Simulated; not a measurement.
Trial structures of HfSnTeS3: starts and ends

Computed with DFT PBE, scalar-relativistic, plane waves, PAW. Settings: cutoff 420 eV, Γ-centred meshes spaced at most about 0.3 Å⁻¹, and about 0.25 Å⁻¹ or finer for metals (2π included), Gaussian smearing. No spin polarisation in the final relaxations.

Each guess was relaxed in cell and atoms at zero pressure, within the symmetry of its start. All energies are static (0 K, no zero-point motion). Coordination counts S or Te atoms around Hf and Sn (for each partner element, those within 1.25 times its shortest distance or 1.15 times the sum of covalent radii, where it is the nearest in units of that sum or under 1.3; a plus sign parts groups by distance over the sum of covalent radii).

| guess | made from | start group | V start (Å³/atom) | end group | V end (Å³/atom) | coordination at the end | gap on mesh (eV) | E over the lowest end (meV/atom) |
| --- | --- | --- | --- | --- | --- | --- | --- | --- |
| 1 | random cell | P-6m2 | 27.1 | P-6m2 | 36.6 | Hf 6, Sn 5 | 0 | 669 |
| 2 | random cell | Immm | 25.8 | Immm | 28.0 | Hf 2+2, Sn 2 | 0 | 202 |
| 3 | DyGaFeCo3 type | P2/m | 25.5 | Pmmm | 25.9 | Hf 2+4, Sn 6 | 0 | 0 |
| 4 | LaFeCuNi3 type | P-6m2 | 26.4 | ? | ? | ? | ? | ? |

Guess 4 as it starts:

```xyz
6
Lattice="6.1778 0.0000 0.0000 -3.0889 5.3501 0.0000 0.0000 0.0000 4.7907" Properties=species:S:1:pos:R:3 pbc="T T T"
Hf    3.0889    1.7834    0.0000
Sn    0.0000    0.0000    0.0000
Te    0.0000    3.5668    0.0000
S     0.0000    1.7982    2.3953
S     1.5316    4.4510    2.3953
S    -1.5316    4.4510    2.3953
```

Q: Fill in the missing row: what does this guess relax into, and where does it rank?

A: It ends in space group P-6m2 (No. 187), with a = 5.268 Å, c = 5.828 Å, 23.3 Å³/atom and no gap. It lies 0.88 eV/atom over the lowest end, above guess 1 and so the highest of the set. Counting S or Te atoms around Hf and Sn, this end has Hf 3, Sn 3 and the lowest (guess 3) has Hf 2+4, Sn 6.

```
Hf Sn Te S
1.0
     5.26790    0.00000    0.00000
    -2.63395    4.56213    0.00000
     0.00000    0.00000    5.82844
Hf Sn Te S
1 1 1 3
Cartesian
  2.6339 1.5207 0.0000
  0.0000 0.0000 0.0000
  0.0000 3.0414 0.0000
  0.0000 1.5454 2.9142
  1.2956 3.7895 2.9142
  -1.2956 3.7895 2.9142
```

The zero of energy is the elements' standard structures at the same level; no fitted shifts are applied. The references include grey tin.

Q: Is the lowest end bound against the elements?

A: Yes: its formation energy is −0.29 eV/atom. Whether it is stable depends on the other phases of the system, which aren't compared here.

Spin–orbit coupling, which can matter for Hf and Te, is left out. A magnetic state wasn't ruled out in cells without spin, among them P-6m2 at 23.3 Å³/atom. The reference forms of S and Te are held partly by dispersion forces, which this level lacks. Cells relaxed within their symmetry can be saddle points. A lower structure may well exist outside this small set. Some structure types and database cells were kept out of the candidates from the start, so a known form may be missing.

Timing: 4 of the runs behind this (PBE cell relaxation; inputs of 6 atoms) took 2.9 to 9.2 min of wall time each, on one thread of Intel Xeon at 2.7 GHz. Launch command: `dft run input.yaml --threads 1 --pin off --max-ram 2560MiB --backend cpu --events-out ev --progress --plain --runs-dir out`. The hosts were shared, so the times are rough. The program was a development build.
